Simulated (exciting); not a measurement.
A run of exciting sodium:

File input.xml:

```xml
<input>
  <title>TiSe</title>
  <structure speciespath="./" tshift="false">
    <crystal scale="1">
      <basevect>0.000000000000 5.863827062214 5.863827062214</basevect>
      <basevect>5.863827062214 0.000000000000 5.863827062214</basevect>
      <basevect>5.863827062214 5.863827062214 0.000000000000</basevect>
    </crystal>
    <species speciesfile="Ti.xml" rmt="2">
      <atom coord="0.000000000000 0.000000000000 0.000000000000"/>
    </species>
    <species speciesfile="Se.xml" rmt="2">
      <atom coord="0.250000000000 0.250000000000 0.250000000000"/>
    </species>
  </structure>
  <groundstate do="fromscratch" ngridk="8 8 8" rgkmax="9" gmaxvr="14" lmaxapw="10" lmaxmat="10" lmaxvr="8" xctype="GGA_PBE_SOL" stype="Fermi Dirac" swidth="0.00183747" nempty="14" ValenceRelativity="iora*" epsengy="1e-05" epspot="1e-05" maxscl="60" tforce="true" outputlevel="normal"/>
</input>
```

Potentials or basis: all-electron LAPW+lo, shipped species files, valence relativity iora*.

Launch:

```bash
$ OMP_NUM_THREADS=1 exciting_smp
```

Hardware: 1 thread of Intel(R) Xeon(R) Processor @ 2.50GHz (Skylake/Cascade Lake), on a shared host.

Question: Estimate the wall time of this run.

Answer: Run time: 14 min on 1 thread of Intel(R) Xeon(R) Processor @ 2.50GHz (Skylake/Cascade Lake), with other jobs on the host, peak memory 0.16 GiB. Counts: scf iterations 14, plane waves 636.
